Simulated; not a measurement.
The cell is Al3AsN2, ordered on the zincblende lattice (I-4m2) with 6 atoms a cell; cell and atoms were relaxed with r2SCAN. It is tetragonal, I-4m2 (No. 119); conventional cell a = 3.433 Å, c = 13.908 Å, 13.66 Å³ an atom. N is surrounded by 4 Al at 1.94–1.98 Å; Al is surrounded by 4 N at 1.94 Å; Al is surrounded by 2 N at 1.98 Å and 2 As at 2.34 Å; As is surrounded by 4 Al at 2.34 Å.

```cif
data_structure
_symmetry_space_group_name_H-M 'I-4m2'
_symmetry_Int_Tables_number 119
_cell_length_a 3.4334
_cell_length_b 3.4334
_cell_length_c 13.9080
_cell_angle_alpha 90.000
_cell_angle_beta 90.000
_cell_angle_gamma 90.000
_cell_volume 163.95
loop_
_atom_site_label
_atom_site_type_symbol
_atom_site_symmetry_multiplicity
_atom_site_Wyckoff_symbol
_atom_site_fract_x
_atom_site_fract_y
_atom_site_fract_z
_atom_site_occupancy
N1 N 4 e 0.00000 0.00000 0.18447 1
Al1 Al 2 c 0.00000 0.50000 0.25000 1
Al2 Al 4 f 0.50000 0.00000 0.38604 1
As1 As 2 b 0.50000 0.50000 0.00000 1
```

3 runs of the program on this cell differ in the functional (and in the settings that go with it). Levels are in eV from each run's valence top; v1 is the last filled band, c1 the first empty one.

Run A, mean stress +3.3 GPa (compression positive):

| point | v4 | v3 | v2 | v1 | c1 | c2 |
| --- | --- | --- | --- | --- | --- | --- |
| Γ | -4.10 | -2.42 | -0.55 | -0.55 | -0.47 | 1.20 |
| X | -4.99 | -4.55 | -3.83 | -3.81 | 0.23 | 2.27 |
| P | -4.85 | -4.32 | -3.98 | -3.89 | 0.57 | 1.41 |

Run B, mean stress -0.3 GPa (compression positive):

| point | v4 | v3 | v2 | v1 | c1 | c2 |
| --- | --- | --- | --- | --- | --- | --- |
| Γ | -4.68 | -2.75 | -0.61 | -0.61 | 0.18 | 1.93 |
| X | -5.64 | -4.99 | -4.26 | -4.17 | 0.87 | 2.99 |
| P | -5.50 | -4.77 | -4.41 | -4.23 | 1.23 | 2.07 |

Run C, mean stress 0.0 GPa (compression positive):

| point | v4 | v3 | v2 | v1 | c1 | c2 |
| --- | --- | --- | --- | --- | --- | --- |
| Γ | -4.36 | -2.60 | -0.58 | -0.58 | -0.15 | 1.59 |
| X | -5.20 | -4.72 | -4.03 | -4.02 | 0.58 | 2.63 |
| P | -5.07 | -4.50 | -4.17 | -4.08 | 0.91 | 1.76 |

Problem. Match the runs to PBE, r2SCAN, HSE06.

Solution. A is PBE, B is HSE06, C is r2SCAN. In order of the gap: PBE none (overlap 0.47), r2SCAN none (overlap 0.15), HSE06 0.18 eV.

These are computed values for a spin-unpolarised cell that may be hypothetical; none is a measurement.

Spin-orbit coupling is left out.

The stress of a hybrid is loosely converged in these runs.

Where bands overlap, v1 and c1 are numbered by the electron count and aren't everywhere filled or empty.

Overlapping bands make a metal at that level, for which these meshes are coarse; small forces, stresses and energy differences are uncertain. A small overlap in a semilocal functional can be an artefact that a hybrid or GW lifts.
